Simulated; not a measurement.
Charge transition levels of a N vacancy in wurtzite AlN

Supercell of 95 atoms (a = 9.341 Å, b = 10.787 Å, c = 9.967 Å, α = 90.00°, β = 90.00°, γ = 90.00°), the single k point (¼, ¼, ¼) without its symmetry partners, the program with PAW and plane waves, without spin–orbit coupling. Each charge state was relaxed with PBEsol; other functionals are single points on PBEsol atoms; where several starts ran, each row takes the lowest. The valence top and gap of the host come from its small cell on a dense mesh, with the band extrema sought between the mesh points, lined up by the mean potential. Energies hold the monopole and alignment terms (assumed dielectric constant 8.5) and put the Fermi level at the host's valence top.

PBEsol (host gap 4.09 eV):

| charge | energy less that of q = +3 (eV) | moment (μB) | nearest atoms to the placed atom or the middle of the vacant sites (Å) |
| --- | --- | --- | --- |
| +3 | 0.000 | 0 (no spin) | Al 2.29, Al 2.29, Al 2.31, Al 2.55 |
| +2 | 0.094 | 1.0 | Al 2.08, Al 2.08, Al 2.09, Al 2.27 |
| +1 | 0.217 | 0 (no spin) | Al 1.93, Al 1.93, Al 1.94, Al 1.98 |
| 0 | 3.519 | 1.0 | Al 1.85, Al 1.85, Al 1.86, Al 1.91 |
| −1 | 7.367 | 0 (no spin) | Al 1.70, Al 1.71, Al 1.91, Al 1.93 |

(1) Where do the PBEsol transition levels lie? A level (q/q′) is [E(q′) − E(q)]/(q − q′).

HSE06 (host gap 5.54 eV):

| charge | energy less that of q = +3 (eV) | moment (μB) | nearest atoms to the placed atom or the middle of the vacant sites (Å) |
| --- | --- | --- | --- |
| +3 | 0.000 | 0 (no spin) | Al 2.29, Al 2.29, Al 2.31, Al 2.55 |
| +2 | 0.844 | 1.0 | Al 2.08, Al 2.08, Al 2.09, Al 2.27 |
| +1 | 1.787 | 0 (no spin) | Al 1.93, Al 1.93, Al 1.94, Al 1.98 |
| 0 | 5.994 | 1.0 | Al 1.85, Al 1.85, Al 1.86, Al 1.91 |
| −1 | 10.913 | 0 (no spin) | Al 1.70, Al 1.71, Al 1.91, Al 1.93 |

(2) Where do the HSE06 transition levels lie? A level (q/q′) is [E(q′) − E(q)]/(q − q′).

(3) By HSE06 the formation energies against the elements at the valence top are 0.25 eV (q = +3), 1.08 eV (q = +2), 2.03 eV (q = +1), 6.24 eV (q = 0), 11.15 eV (q = −1). Which of these states is stable with the Fermi level 2.77 eV above the valence top?

A level within a few tenths of an eV of an edge may be shallow, or near the edge only because that functional's gap is too small. A cell of this size at one k point can't place a shallow carrier.

Each state relaxed from few starts and may have missed a lower structure; the structure can change with the charge, also beyond the atoms listed.

The alignment term reaches 0.73 eV here, and the levels are uncertain by a good part of that.

Two levels within 0.05 eV of each other coincide within the errors.

## Answers

(1) Among the charges computed, from the valence top: (+3/+2) at 0.09 eV; (+2/+1) at 0.12 eV; (+1/0) at 3.30 eV; (0/−1) at 3.85 eV.

(2) Among the charges computed, from the valence top: (+3/+2) at 0.84 eV; (+2/+1) at 0.94 eV; (+1/0) at 4.21 eV; (0/−1) at 4.92 eV.

(3) E(q) + q·E_F gives 8.56 eV (q = +3), 6.62 eV (q = +2), 4.80 eV (q = +1), 6.24 eV (q = 0), 8.38 eV (q = −1), so q = +1.

Wall times, where recorded: PBEsol relaxation (5 runs, 95 atoms), 5 to 16 s each on one NVIDIA GB300 GPU, with 8 threads; PBEsol single point (2 runs), 0.7 to 31 s each on 7 threads; HSE06 single point (8 runs), 11 s to 5.6 min each on 7 to 8 threads, plus one NVIDIA GB300 GPU for 6 of the runs. They ran on 7 to 8 threads of Arm Neoverse V2 (where recorded), plus one NVIDIA GB300 GPU for 11 of the runs. The times give a sense of scale, and aren't a controlled comparison. Some machines were shared, so the times are rough. The program was a development build.
